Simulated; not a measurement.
Task: Write an input for a single-point calculation of PaSi with PBE+U (U_eff = 3 eV on Pa 5f) (scalar-relativistic), a cutoff of 420 eV (density cutoff 4 times that), a Γ-centred 2×4×4 mesh and Gaussian smearing of 0.05 eV, with collinear spin, starting moments 1.02, 1.02, 1.02, 1.02, 0.00, 0.00, 0.00, 0.00 μB on the atoms in order. Forces, stress and eigenvalues are wanted, and also Löwdin populations, the open shells' occupation matrices. No search for lower electronic states. The structure:
```
Pa Si
1.0
     7.8322358071    0.0000000000    0.0000000000
     0.0000000000    4.0415350412    0.0000000000
     0.0000000000    0.0000000000    5.8498325440
Pa Si
4 4
Direct
  0.8255040605 0.2500000000 0.1226201939
  0.3255040605 0.2500000000 0.3773798061
  0.1744959395 0.7500000000 0.8773798061
  0.6744959395 0.7500000000 0.6226201939
  0.9603726078 0.2500000000 0.6278243328
  0.4603726078 0.2500000000 0.8721756672
  0.0396273922 0.7500000000 0.3721756672
  0.5396273922 0.7500000000 0.1278243328
```

Result: 
```yaml
crystal:
  lattice:
    - [7.8322358071, 0.0, 0.0]
    - [0.0, 4.0415350412, 0.0]
    - [0.0, 0.0, 5.849832544]
  atoms:
    - { symbol: Pa, position: [0.8255040605, 0.25, 0.1226201939], spin: 1.02 }
    - { symbol: Pa, position: [0.3255040605, 0.25, 0.3773798061], spin: 1.02 }
    - { symbol: Pa, position: [0.1744959395, 0.75, 0.8773798061], spin: 1.02 }
    - { symbol: Pa, position: [0.6744959395, 0.75, 0.6226201939], spin: 1.02 }
    - { symbol: Si, position: [-0.0396273922, 0.25, 0.6278243328] }
    - { symbol: Si, position: [0.4603726078, 0.25, 0.8721756672] }
    - { symbol: Si, position: [1.0396273922, 0.75, 0.3721756672] }
    - { symbol: Si, position: [0.5396273922, 0.75, 0.1278243328] }
basis:
  ecutwfc: 420
  ecutrho_ratio: 4
kpoints:
  mp_grid: { grid: [2, 4, 4] }
hamiltonian:
  xc: pbe
  hubbard: { sites: [{ species: Pa, l: f, u_eff: 3.0 }] }
scf:
  occupations: { method: gaussian, width: 0.05 }
  lower_state_search: "off"
output:
  forces: true
  stress: true
  eigenvalues: true
  populations: true
  hubbard: { sites: [{ species: Pa, l: f }] }
magnetization:
  spin_polarized: true
```

Run as written, it has 68 valence electrons, 3617 plane waves at Γ, 8 symmetry operations and 18 irreducible k-points; it took 34 SCF iterations in all. It took about 5 core-minutes on a shared host.

The cell came from substitution into a structure type; whether the compound takes it is for experiment to say.
